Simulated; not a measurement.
## Zn started on a Si site in β-Si3N4, 168 atoms, charge −2 (first site at 0.587, 0.384, 0.417 in fractions of the cell)

All numbers come from an electronic-structure code (PAW, plane waves, no spin–orbit coupling) at the single k point (¼, ¼, ¼) without its symmetry partners. The atoms were relaxed with PBEsol in a fixed cell; other functionals are single points on those atoms unless said otherwise. The valence top and gap of the host come from its small cell on a dense mesh, with the band extrema sought between the mesh points, lined up by the mean potential, PBEsol gap 4.19 eV, HSE06 gap 5.76 eV. The charge correction uses an assumed dielectric constant of 8.

Cell: a = 15.249 Å, b = 15.249 Å, c = 8.731 Å, α = 90.00°, β = 90.00°, γ = 120.00°.

Nearest atoms after relaxation, from the placed atom (for vacancies from the middle of the vacant sites): N at 1.91 Å, N at 1.91 Å, N at 1.92 Å, N at 1.93 Å, Si at 2.90 Å, Si at 2.90 Å, Si at 3.00 Å, Si at 3.05 Å.

Chemical potentials μ are those of reference phases of the elements at zero temperature by the same functional (the usual solids, diamond for C, grey Sn, and the molecules H2, N2, O2, F2, Cl2, Br2 and S8).

```
functional  E(defect) − E(host) − Σ nμ + q·E_VBM (eV)  monopole (eV)  alignment (eV)  formation energy at E_F = VBM (eV)  moment (μB)             wall time, shared host
    PBEsol                                       6.61           0.78            0.02                                7.41  0 (no spin)  25 s on NVIDIA GB300 (relaxation)
```

Q: Estimate the formation energy and moment that HSE06 gives on these atoms.

A: 9.12 eV at E_F = VBM (8.31 eV before the monopole term 0.78 eV and the alignment 0.03 eV), moment 0 (no spin).

HSE06 one-electron levels near the gap (the ten most localised at most), from the host's valence top, not corrected for the charge's images:

```tsv
level (eV)	spin	filling	atoms sharing it	element of the atom with most weight
-0.22	both	2.00	36.3	N
0.00	both	2.00	9.3	N
0.24	both	2.00	6.6	N
0.28	both	2.00	10.7	N
0.50	both	2.00	4.3	N
6.04	both	0.00	118.2	spread
```

All elements are taken at their own reference at once; growth conditions shift these energies, within the limits that competing phases set.

One k point and a cell of this size can leave errors of several tenths of an eV in such numbers.
